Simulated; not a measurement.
CaRh₂O₄: Quadrupolar parameters

The cell is a structure deposited in the COD whose atoms were relaxed with PBE, the cell held.

```cif
data_CaRh2O4
_symmetry_space_group_name_H-M 'Pnma'
_symmetry_Int_Tables_number 62
_cell_length_a 9.0354
_cell_length_b 3.0340
_cell_length_c 10.7062
_cell_angle_alpha 90.000
_cell_angle_beta 90.000
_cell_angle_gamma 90.000
loop_
_atom_site_label
_atom_site_type_symbol
_atom_site_symmetry_multiplicity
_atom_site_Wyckoff_symbol
_atom_site_fract_x
_atom_site_fract_y
_atom_site_fract_z
Ca Ca 4 c 0.2350 0.2500 0.3387
Rh5 Rh 4 c 0.0919 0.2500 0.5983
Rh9 Rh 4 c 0.0532 0.2500 0.1165
O13 O 4 c 0.3056 0.2500 0.6682
O17 O 4 c 0.3815 0.2500 0.9700
O21 O 4 c 0.4556 0.2500 0.2139
O25 O 4 c 0.0906 0.2500 0.9273
```

One atom of each set is listed.

The numbers come from a DFT calculation (r2SCAN, plane waves and PAW, scalar-relativistic, 500 eV cutoff, Γ-centred 3×7×2 k-points, Fermi–Dirac smearing 0.02 eV).

C_Q = eQV_zz/h, which is 24.18 MHz for Q = 1 b and V_zz = 10²¹ V/m²; η = (V_xx − V_yy)/V_zz.

⁴³Ca: I = 7/2, Q = -40.80 mb; ¹⁷O: I = 5/2, Q = -25.58 mb. Quadrupole moments are those of Pyykkö's year-2017 table.

(1) What field gradients does the calculation give at each kind of site?

## Answers

(1) 

```tsv
site	atoms	first shell	V_xx, V_yy, V_zz (10²¹ V/m²)	η	C_Q (MHz)
Ca	4	8 O at 2.32–2.59 Å	0.48, 0.82, -1.30	0.27	1.28
Rh5	4	6 O at 2.00–2.07 Å	-0.29, -2.48, 2.78	0.79	–
Rh9	4	6 O at 2.02–2.06 Å	1.07, 1.08, -2.15	0.00	–
O13	4	3 Rh at 2.06–2.07 Å, 2 Ca at 2.40 Å	2.15, 4.99, -7.14	0.40	4.42
O17	4	3 Rh at 2.04–2.06 Å, 2 Ca at 2.32 Å	1.11, 3.10, -4.21	0.47	2.61
O21	4	3 Rh at 2.00–2.02 Å, 1 Ca at 2.40 Å; also 1 Ca at 2.59 Å	4.32, 8.38, -12.70	0.32	7.85
O25	4	3 Rh at 2.05 Å, 2 Ca at 2.38 Å	1.63, 2.24, -3.87	0.16	2.39
```

Rh has no stable isotope with a ground-state quadrupole moment in the table, so no C_Q is given.

At this cell the r2SCAN pressure is 7 GPa (principal stresses up to 12 GPa in size), so with r2SCAN the cell would grow if it were relaxed. Without spin–orbit coupling (the program notes it for Rh) the gradients can shift by some per cent, and by up to a factor of two, as the program warns. With these PAW files V_zz is typically within 2 to 3 % of all-electron values, but misses above 10 % occur on Rh.

The run behind this (28 atoms in its input) needed 2.7 min (wall time) on one thread of Arm Neoverse V1, with a peak memory of 1.5 GiB. Command: `dft run input.yaml --threads 1 --pin off --max-ram 3072MiB --backend cpu --events-out ev --progress --plain --runs-dir out`. The host was shared, and the program was a development build.
